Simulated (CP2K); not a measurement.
**CdTe at PBE/SZV: moving one setting at a time**

Which settings matter? One reference run, then one change at a time; some changes are unwise on purpose.

Computed with CP2K 2026.2 (PBE/SZV, atoms fixed, no spin polarisation, unless a step's input says otherwise).

### 1 The starting structure

It takes space group F-43m (No. 216, cubic). Conventional cell: a = 6.560 Å, b = 6.560 Å, c = 6.560 Å, α = 90.00°, β = 90.00°, γ = 90.00°. Around Cd (site symmetry -43m) lie 4 Te at 2.84 Å. Around Te (site symmetry -43m) lie 4 Cd at 2.84 Å.

Structure file:

```xyz
2
Lattice="4.6386 0.0000 0.0000 2.3193 4.0171 0.0000 2.3193 1.3390 3.7874" Properties=species:S:1:pos:R:3 pbc="T T T"
Cd    0.0000    0.0000    0.0000
Te    2.3193    1.3390    0.9468
```

The structure type (zincblende) is imposed and need not be the compound's stable one.

### 2 The reference run

A small atomic basis brings errors of its own in gap and pressure, and the grid adds noise to the pressure.

run.inp reads:

```
&GLOBAL
 PROJECT run
 RUN_TYPE ENERGY_FORCE
 PRINT_LEVEL LOW
&END GLOBAL
&FORCE_EVAL
 METHOD QS
 STRESS_TENSOR ANALYTICAL
 &DFT
  BASIS_SET_FILE_NAME BASIS_MOLOPT
  POTENTIAL_FILE_NAME GTH_POTENTIALS
  &QS
   EXTRAPOLATION USE_GUESS
  &END QS
  &MGRID
   CUTOFF 350
   REL_CUTOFF 50
  &END MGRID
  &XC
   &XC_FUNCTIONAL PBE
   &END XC_FUNCTIONAL
  &END XC
  &KPOINTS
   SCHEME MONKHORST-PACK 5 5 5
   SYMMETRY F
   FULL_GRID F
  &END KPOINTS
  &SCF
   ADDED_MOS 8
   EPS_SCF 1e-6
   MAX_SCF 80
   &DIAGONALIZATION
   &END DIAGONALIZATION
   &MIXING
    METHOD BROYDEN_MIXING
    ALPHA 0.3
   &END MIXING
   &SMEAR
    METHOD FERMI_DIRAC
    ELECTRONIC_TEMPERATURE [K] 232
   &END SMEAR
   &PRINT
    &ITERATION_INFO
    &END ITERATION_INFO
   &END PRINT
  &END SCF
  &PRINT
   &BAND_STRUCTURE
    FILE_NAME bands.bs
    ADDED_MOS 6
    &KPOINT_SET
     UNITS B_VECTOR
     SPECIAL_POINT 0.00000000 0.00000000 0.00000000
     NPOINTS 0
    &END KPOINT_SET
    &KPOINT_SET
     UNITS B_VECTOR
     SPECIAL_POINT -0.50000000 -0.50000000 0.00000000
     NPOINTS 0
    &END KPOINT_SET
    &KPOINT_SET
     UNITS B_VECTOR
     SPECIAL_POINT -0.37500000 -0.37500000 0.25000000
     NPOINTS 0
    &END KPOINT_SET
    &KPOINT_SET
     UNITS B_VECTOR
     SPECIAL_POINT -0.37500000 0.00000000 0.37500000
     NPOINTS 0
    &END KPOINT_SET
    &KPOINT_SET
     UNITS B_VECTOR
     SPECIAL_POINT 0.00000000 0.00000000 0.50000000
     NPOINTS 0
    &END KPOINT_SET
    &KPOINT_SET
     UNITS B_VECTOR
     SPECIAL_POINT -0.50000000 -0.25000000 0.25000000
     NPOINTS 0
    &END KPOINT_SET
   &END BAND_STRUCTURE
  &END PRINT
 &END DFT
 &SUBSYS
  &CELL
   A 4.63855701 0.00000000 0.00000000
   B 2.31927851 4.01710821 0.00000000
   C 2.31927851 1.33903607 3.78736594
  &END CELL
  &COORD
   SCALED
   Cd -0.00000000 0.00000000 0.00000000
   Te 0.25000000 0.25000000 0.25000000
  &END COORD
  &KIND Cd
   BASIS_SET SZV-MOLOPT-SR-GTH
   POTENTIAL GTH-PBE
  &END KIND
  &KIND Te
   BASIS_SET SZV-MOLOPT-SR-GTH
   POTENTIAL GTH-PBE
  &END KIND
 &END SUBSYS
 &PRINT
  &STRESS_TENSOR
  &END STRESS_TENSOR
  &FORCES
  &END FORCES
 &END PRINT
&END FORCE_EVAL
```

Started as:

```console
cp2k.psmp -i run.inp
```

The program printed (excerpt; [...] marks lines left out):

```text
[...]
 CP2K| version string:                                       CP2K version 2026.2
[...]
                             - Atoms:                                          2
[...]
                             - Spherical basis functions:                     13
[...]
 Number of electrons:                                                         18
[...]
     1 NoMix/Diag. 0.30E+00    0.2     1.34564408       -54.2753021139 -5.43E+01
[...]
     9 Broy./Diag. 0.30E+00    0.3     0.00000012       -54.2471048980 -5.06E-06
  *** SCF run converged in     9 steps ***
[...]
  Overlap energy of the core charge distribution:               0.00000000081485
  Self energy of the core charge distribution:                -91.51913244584948
  Core Hamiltonian energy:                                     27.87797581180734
  Hartree energy:                                              17.86218596971610
  Exchange-correlation energy:                                 -8.46813423448330
  Electronic entropic energy:                                  -0.00000000000001
  Fermi energy:                                                 0.12795029413448
  Total energy:                                               -54.24710489799450
  Total energy (extrapolated to T->0):                        -54.24710489799449
[...]
 ENERGY| Total FORCE_EVAL ( QS ) energy [hartree]            -54.247102878500968
 FORCES| Atomic forces [hartree/bohr]
 FORCES|   Atom     x               y               z               |f|
 FORCES|      1 -5.16133385E-11 -6.42643604E-07 -5.88290132E-08   6.45330658E-07
 FORCES|      2  7.39311755E-10  6.43039779E-07  5.91098462E-08   6.45751251E-07
 FORCES| Sum     6.87698417E-10  3.96174934E-10  2.80833023E-10
 FORCES| Total atomic force                                       8.41873433E-10
 STRESS| Analytical stress tensor [bar]
 STRESS|                        x                   y                   z
 STRESS|      x        3.09203899663E+04   1.52339299096E-02   1.07720368909E-02
 STRESS|      y        1.52339299096E-02   3.09250700415E+04   7.52813345775E-01
 STRESS|      z        1.07720368909E-02   7.52813345775E-01   3.09209201668E+04
 STRESS| 1/3 Trace                                             3.09221267248E+04
 STRESS| Determinant                                           2.95670546298E+13
[...]
```

Run time: 3.4 s. Hardware: 2 threads of Arm Neoverse V1, shared host; peak memory 0.23 GiB.

Gap 1.01 eV; pressure 3.1 GPa.

### 3 Change: XC_FUNCTIONAL = OLYP

run.inp, as its differences from that of step 2:

```diff
@@ -19,3 +19,3 @@
   &XC
-   &XC_FUNCTIONAL PBE
+   &XC_FUNCTIONAL OLYP
    &END XC_FUNCTIONAL
```

Started as:

```console
cp2k.psmp -i run.inp
```

The program printed (excerpt; [...] marks lines left out):

```text
[...]
 CP2K| version string:                                       CP2K version 2026.2
[...]
                             - Atoms:                                          2
[...]
                             - Spherical basis functions:                     13
[...]
 Number of electrons:                                                         18
[...]
     1 NoMix/Diag. 0.30E+00    0.2     1.37657800       -54.2818875130 -5.43E+01
[...]
     9 Broy./Diag. 0.30E+00    0.3     0.00000018       -54.2496692566 -6.47E-06
  *** SCF run converged in     9 steps ***
[...]
  Overlap energy of the core charge distribution:               0.00000000081485
  Self energy of the core charge distribution:                -91.51913244584948
  Core Hamiltonian energy:                                     27.92549349569092
  Hartree energy:                                              17.82515086583165
  Exchange-correlation energy:                                 -8.48118117309200
  Electronic entropic energy:                                  -0.00000000000005
  Fermi energy:                                                 0.13061661554722
  Total energy:                                               -54.24966925660411
  Total energy (extrapolated to T->0):                        -54.24966925660409
[...]
 ENERGY| Total FORCE_EVAL ( QS ) energy [hartree]            -54.249666578334924
 FORCES| Atomic forces [hartree/bohr]
 FORCES|   Atom     x               y               z               |f|
 FORCES|      1 -1.75233647E-09 -6.67236142E-07 -6.35790588E-08   6.70260723E-07
 FORCES|      2  2.22514260E-09  6.67526816E-07  6.37682562E-08   6.70569454E-07
 FORCES| Sum     4.72806131E-10  2.90674024E-10  1.89197464E-10
 FORCES| Total atomic force                                       5.86372498E-10
 STRESS| Analytical stress tensor [bar]
 STRESS|                        x                   y                   z
 STRESS|      x        4.20241765815E+04  -4.12112354841E-01  -2.91407404363E-01
 STRESS|      y       -4.12112354841E-01   4.20294743511E+04   6.08302345866E-01
 STRESS|      z       -2.91407404363E-01   6.08302345866E-01   4.20253213447E+04
 STRESS| 1/3 Trace                                             4.20263240924E+04
 STRESS| Determinant                                           7.42273940753E+13
[...]
```

Wall time 3.5 s (2 threads of Arm Neoverse V1, shared host); peak memory 0.23 GiB.

Totals of another method or basis aren't compared here.

### 4 Change: ELECTRONIC_TEMPERATURE = 1000

run.inp, as its differences from that of step 3:

```diff
@@ -19,3 +19,3 @@
   &XC
-   &XC_FUNCTIONAL OLYP
+   &XC_FUNCTIONAL PBE
    &END XC_FUNCTIONAL
@@ -39,3 +39,3 @@
     METHOD FERMI_DIRAC
-    ELECTRONIC_TEMPERATURE [K] 232
+    ELECTRONIC_TEMPERATURE [K] 1000
    &END SMEAR
```

Started as:

```console
cp2k.psmp -i run.inp
```

The program printed (excerpt; [...] marks lines left out):

```text
[...]
 CP2K| version string:                                       CP2K version 2026.2
[...]
                             - Atoms:                                          2
[...]
                             - Spherical basis functions:                     13
[...]
 Number of electrons:                                                         18
[...]
     1 NoMix/Diag. 0.30E+00    0.2     1.34557730       -54.2753021139 -5.43E+01
[...]
     9 Broy./Diag. 0.30E+00    0.3     0.00000012       -54.2471054334 -5.06E-06
  *** SCF run converged in     9 steps ***
[...]
  Overlap energy of the core charge distribution:               0.00000000081485
  Self energy of the core charge distribution:                -91.51913244584948
  Core Hamiltonian energy:                                     27.87797076058445
  Hartree energy:                                              17.86219107007118
  Exchange-correlation energy:                                 -8.46813098850979
  Electronic entropic energy:                                  -0.00000383050547
  Fermi energy:                                                 0.12925075590498
  Total energy:                                               -54.24710543340299
  Total energy (extrapolated to T->0):                        -54.24710351815025
[...]
 ENERGY| Total FORCE_EVAL ( QS ) energy [hartree]            -54.247103420215623
 FORCES| Atomic forces [hartree/bohr]
 FORCES|   Atom     x               y               z               |f|
 FORCES|      1 -5.04826750E-11 -6.42600273E-07 -5.88589768E-08   6.45290239E-07
 FORCES|      2  7.38117929E-10  6.42996405E-07  5.91397923E-08   6.45710800E-07
 FORCES| Sum     6.87635254E-10  3.96131881E-10  2.80815500E-10
 FORCES| Total atomic force                                       8.41795732E-10
 STRESS| Analytical stress tensor [bar]
 STRESS|                        x                   y                   z
 STRESS|      x        3.09299025274E+04   1.52364362367E-02   1.07738065043E-02
 STRESS|      y        1.52364362367E-02   3.09345820994E+04   7.52684532027E-01
 STRESS|      z        1.07738065043E-02   7.52684532027E-01   3.09304325298E+04
 STRESS| 1/3 Trace                                             3.09316390522E+04
 STRESS| Determinant                                           2.95943494568E+13
[...]
```

Run time: 3.8 s. Hardware: 2 threads of Arm Neoverse V1, shared host; peak memory 0.23 GiB.

Against the reference run the gap moves by 0.00 eV and the energy by 0.0 meV/atom.

### 5 Change: XC_FUNCTIONAL = PADE

run.inp, as its differences from that of step 4:

```diff
@@ -19,3 +19,3 @@
   &XC
-   &XC_FUNCTIONAL PBE
+   &XC_FUNCTIONAL PADE
    &END XC_FUNCTIONAL
@@ -39,3 +39,3 @@
     METHOD FERMI_DIRAC
-    ELECTRONIC_TEMPERATURE [K] 1000
+    ELECTRONIC_TEMPERATURE [K] 232
    &END SMEAR
```

Started as:

```console
cp2k.psmp -i run.inp
```

The program printed (excerpt; [...] marks lines left out):

```text
[...]
 CP2K| version string:                                       CP2K version 2026.2
[...]
                             - Atoms:                                          2
[...]
                             - Spherical basis functions:                     13
[...]
 Number of electrons:                                                         18
[...]
     1 NoMix/Diag. 0.30E+00    0.2     1.27083494       -54.1358670046 -5.41E+01
[...]
     9 Broy./Diag. 0.30E+00    0.3     0.00000014       -54.1099427145 -2.13E-06
  *** SCF run converged in     9 steps ***
[...]
  Overlap energy of the core charge distribution:               0.00000000081485
  Self energy of the core charge distribution:                -91.51913244584948
  Core Hamiltonian energy:                                     27.82021902655811
  Hartree energy:                                              17.90966904054797
  Exchange-correlation energy:                                 -8.32069833660599
  Electronic entropic energy:                                  -0.00000000000297
  Fermi energy:                                                 0.12261526276740
  Total energy:                                               -54.10994271453751
  Total energy (extrapolated to T->0):                        -54.10994271453603
[...]
 ENERGY| Total FORCE_EVAL ( QS ) energy [hartree]            -54.109943163239983
 FORCES| Atomic forces [hartree/bohr]
 FORCES|   Atom     x               y               z               |f|
 FORCES|      1  1.65096870E-10 -6.15603451E-07 -5.54937056E-08   6.18099658E-07
 FORCES|      2 -1.74984598E-10  6.15597759E-07  5.54896649E-08   6.18093629E-07
 FORCES| Sum    -9.88772806E-12 -5.69198649E-12 -4.04070688E-12
 FORCES| Total atomic force                                       1.21034371E-11
 STRESS| Analytical stress tensor [bar]
 STRESS|                        x                   y                   z
 STRESS|      x        6.33239622990E+03   1.49836977433E-02   1.05950805402E-02
 STRESS|      y        1.49836977433E-02   6.33690291071E+03   7.20736189449E-01
 STRESS|      z        1.05950805402E-02   7.20736189449E-01   6.33292057786E+03
 STRESS| 1/3 Trace                                             6.33407323949E+03
 STRESS| Determinant                                           2.54126041054E+11
[...]
```

It took 3.3 s on 2 threads of Arm Neoverse V1, shared host; peak memory 0.22 GiB.

Totals of another method or basis aren't compared here.

(Continued in part 2 of 2.)
